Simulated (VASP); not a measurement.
# Settings for CoO: DFT+U run

CoO, P3m1 (no. 156), 4 atoms in the cell. PBEsol, DFT+U; PAW potentials Co, O (PBE set). VASP 6.6.1.

Wanted: pressure within 0.5 GPa; gap within 0.02 eV; site moments within 0.02 μB; forces within 0.01 eV/Å.

U: 6 eV on Co d; Moments started: antiparallel; LDAUTYPE: 2.

POSCAR:
```
CoO
1.0
    3.1976457435      0.0000000000      0.0000000000
   -1.5988228718      2.7692424462      0.0000000000
    0.0000000000      0.0000000000      5.2287097100
Co O
2 2
Direct
    0.3333333333      0.6666666667      0.5033624100
    0.0000000000      0.0000000000      0.0034741400
    0.3333333333      0.6666666667      0.8715556000
    0.0000000000      0.0000000000      0.3716088500
```

The series start from LMAXMIX: 4; Density mixing: linear for magnets; Electronic algorithm: Normal; Aspherical terms in the spheres: true; k-point spacing (1/Å): 0.35; Cutoff (eV): 430; Precision mode: Accurate. Each series keeps the choices made before it, and each single choice may use up half of a tolerance.

## LMAXMIX

| LMAXMIX | Pressure (GPa) | Gap (eV) | Site moments, largest deviation (μB) | Forces, largest deviation (eV/Å) | SCF iterations | Time (s) |
|---|---|---|---|---|---|---|
| 4 | 0.20 | 1.603 | 0.000 | 0.000 | 18 | 8.2 |
| 2 | 0.22 | 1.604 | 0.000 | 0.004 | 24 | 11 |

Chosen: 4; no other choice that stays within half of the tolerance saves 30 % of the time.

## Density mixing

| Density mixing | Pressure (GPa) | Gap (eV) | Site moments, largest deviation (μB) | Forces, largest deviation (eV/Å) | SCF iterations | Time (s) |
|---|---|---|---|---|---|---|
| linear for magnets | 0.20 | 1.603 | 0.000 | 0.000 | 18 | 8.2 |
| default | 0.21 | 1.604 | 0.000 | 0.002 | 20 | 9.3 |
| AMIX 0.2, AMIX_MAG 0.8 | 0.21 | 1.603 | 0.000 | 0.001 | 19 | 8.5 |

Chosen: linear for magnets.

## Electronic algorithm

| Electronic algorithm | Pressure (GPa) | Gap (eV) | Site moments, largest deviation (μB) | Forces, largest deviation (eV/Å) | SCF iterations | Time (s) |
|---|---|---|---|---|---|---|
| Normal | 0.20 | 1.603 | 0.000 | 0.000 | 18 | 8.2 |
| Fast | 0.24 | 1.604 | 0.000 | 0.000 | 21 | 9.2 |
| All | 0.21 | 1.603 | 0.000 | 0.002 | 24 | 11 |
| Damped | 0.22 | 1.603 | 0.000 | 0.002 | 48 | 14 |

Chosen: Normal.

## Aspherical terms in the spheres

| Aspherical terms in the spheres | Pressure (GPa) | Gap (eV) | Site moments, largest deviation (μB) | Forces, largest deviation (eV/Å) | SCF iterations | Time (s) |
|---|---|---|---|---|---|---|
| true | 0.20 | 1.603 | 0.000 | 0.000 | 18 | 8.2 |
| false | 0.08 | 1.590 | 0.004 | 0.008 | 22 | 8.6 |

Chosen: true.

## k-point spacing (1/Å)

| k-point spacing (1/Å) | Pressure (GPa) | Gap (eV) | Site moments, largest deviation (μB) | Forces, largest deviation (eV/Å) | SCF iterations |
|---|---|---|---|---|---|
| 0.6 | 0.20 | 1.627 | 0.003 | 0.001 | 18 |
| 0.45 | 0.13 | 1.627 | 0.000 | 0.001 | 21 |
| 0.35 | 0.20 | 1.603 | 0.000 | 0.001 | 18 |
| 0.27 | 0.17 | 1.613 | 0.000 | 0.000 | 22 |
| 0.2 (reference) | 0.14 | 1.608 | 0.000 | 0.000 | 21 |

Chosen: 0.35, the loosest value from which every tighter one stays within half of the tolerance.

## Cutoff (eV)

| Cutoff (eV) | Pressure (GPa) | Gap (eV) | Site moments, largest deviation (μB) | Forces, largest deviation (eV/Å) | SCF iterations |
|---|---|---|---|---|---|
| 300 | -29.48 | 1.544 | 0.009 | 0.014 | 21 |
| 360 | -9.18 | 1.579 | 0.005 | 0.002 | 20 |
| 430 | 0.20 | 1.603 | 0.001 | 0.000 | 18 |
| 520 | 2.50 | 1.603 | 0.001 | 0.001 | 18 |
| 700 (reference) | 2.30 | 1.605 | 0.000 | 0.000 | 18 |

Chosen: 520.

## Precision mode

| Precision mode | Pressure (GPa) | Gap (eV) | Site moments, largest deviation (μB) | Forces, largest deviation (eV/Å) | SCF iterations | Time (s) |
|---|---|---|---|---|---|---|
| Accurate | 2.50 | 1.603 | 0.000 | 0.000 | 18 | 8.9 |
| Normal | 2.51 | 1.603 | 0.000 | 0.001 | 18 | 6.2 |

Chosen: Accurate; Normal would be accurate enough too and is faster here.

## All choices together

| Input | Pressure (GPa) | Gap (eV) | Site moments, largest deviation (μB) | Forces, largest deviation (eV/Å) | Time (s) |
|---|---|---|---|---|---|
| chosen settings | 2.50 | 1.603 | 0.001 | 0.001 | 8.9 |
| reference settings throughout | 2.26 | 1.610 | 0.000 | 0.000 | 53 |

The tolerance is met.

Values of the reference run: Site moments: 2.76, -2.76, -0.062, 0.062 μB.

## The input

INCAR:
```
SYSTEM = CoO
ALGO     = Normal         ! electronic algorithm
AMIX     = 0.2          
AMIX_MAG = 0.8          
BMIX     = 1E-4         
BMIX_MAG = 1E-4         
EDIFF    = 1E-6           ! SCF threshold, eV
ENCUT    = 520            ! plane-wave cutoff, eV
GGA      = PS             ! functional
ISIF     = 2              ! what is computed and relaxed
ISMEAR   = 0              ! smearing method
ISPIN    = 2              ! spin polarisation
LASPH    = .TRUE.         ! aspherical terms in the spheres
LCHARG   = .FALSE.        ! write CHGCAR
LDAU     = .TRUE.         ! DFT+U
LDAUJ    = 0 0          
LDAUL    = 2 -1           ! shell
LDAUPRINT= 1            
LDAUTYPE = 2            
LDAUU    = 6 0            ! U, eV
LMAXMIX  = 4              ! l up to which the mixer works
LORBIT   = 11             ! projections on sites
LREAL    = .FALSE.        ! projectors in reciprocal space
LWAVE    = .FALSE.        ! write WAVECAR
MAGMOM   = 3 -3 0 0       ! initial moments
NELM     = 200            ! most SCF steps
PREC     = Accurate       ! precision mode
SIGMA    = 0.05           ! smearing width, eV
```

KPOINTS:
```
Automatic mesh
0
Gamma
  7 7 4
  0 0 0
```

Commands:
```
cat potpaw_PBE.64/Co/POTCAR potpaw_PBE.64/O/POTCAR > POTCAR
mpirun -np 4 vasp_std > vasp.out
```

Limits: this is another structure than the stable one of the compound; the series keep one set of starting moments; the moments are antiparallel here, which needn't be the real order.

The chosen input took VASP 6.6.1 8.9 s on 4 cores (AMD EPYC 9R45 (Zen 5)), a shared host.
